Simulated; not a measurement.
# TiC: relaxation

Input:

```yaml
crystal:
  lattice:
    - [2.538597, 0.0, 0.0]
    - [0.0, 2.538597, 0.0]
    - [0.0, 0.0, 3.631769]
  atoms:
    - { symbol: Ti, position: [0.0, 0.0, 0.0], spin: 2.0 }
    - { symbol: C, position: [0.5, 0.5, 0.5] }
  symmetry: { tolerance: 0.0003 }
kpoints:
  mp_grid: { grid: [7, 7, 5], shift: [0, 0, 0] }
scf:
  occupations: { method: fermi_dirac }
  max_iter: 60
hamiltonian:
  pseudopotentials: { kind: paw }
  xc: pbe
basis:
  ecutwfc: 420
output:
  forces: true
  stress: true
  eigenvalues: true
relax:
  max_steps: 40
  cell: {}
```

Run with:

```bash
dft run input.yaml --threads 1 --pin off --max-ram 2560MiB --backend cpu --events-out ev --progress --plain --runs-dir out
```

Origin of the cell: a known structure type with other elements, at an estimated volume, so it need not be a known compound.

Output:

```
Error: inconsistent input (magnetization.spin_polarized): false but per-atom `spin:`, `per_species`, `initial_magnetization`, `magnetic_field`, or `spin_locking` is set
```

Q: Why did it fail?

A: It holds a moment without spin polarisation: `magnetization` left out; `crystal.atoms[0].spin` typed as 2.0. The program refused the input.

The run behind this (2 atoms in its input) lasted 0.01 s of wall time on one thread of Arm Neoverse V1. The host was shared, so the time is rough. The program was a development build.
